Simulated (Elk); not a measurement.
A metal with nuclear charge 38.84 (Sr–Y)

In a virtual crystal each site holds one averaged atom with a fractional nuclear charge, a model of a random alloy or of doping without local disorder.

Elk 11.2.3 (with local patches), all-electron APW+lo, PBE, scalar-relativistic bands, R·Kmax = 7.5, lmax = 8, energies extrapolated to zero smearing, Fermi–Dirac smearing of 0.082 eV, spheres of 2.60 bohr, meshes bcc 13×13×13, fcc 13×13×13, hcp 12×12×7; all structures at 34.29 Å³/atom, hcp at c/a = 1.62. For eight real non-magnetic metals such differences agreed with a second LAPW code within 2 meV/atom on the same meshes, but the meshes themselves leave up to 10 meV/atom. N(EF) comes from the interpolated density of states. The volume was set, not relaxed.

```json
{"structure": "bcc", "E − E(bcc, no spin) (meV/atom)": "0.0", "N(EF), interpolated DOS (states/eV/atom)": "2.24"}
{"structure": "fcc", "E − E(bcc, no spin) (meV/atom)": "-64.4", "N(EF), interpolated DOS (states/eV/atom)": "?"}
{"structure": "hcp", "E − E(bcc, no spin) (meV/atom)": "-86.1", "N(EF), interpolated DOS (states/eV/atom)": "?"}
```

(1) Give the missing entry: row "fcc", column "N(EF), interpolated DOS (states/eV/atom)".

(2) Fill in "N(EF), interpolated DOS (states/eV/atom)" for the row "hcp".

## Answers

(1) 1.84.

(2) 1.98.

Cost: 3 timed runs behind this needed 12 to 27 s of wall time each, on one thread of Arm Neoverse V1. Launch command: `OMP_NUM_THREADS=1 elk`. The hosts were shared with other jobs.
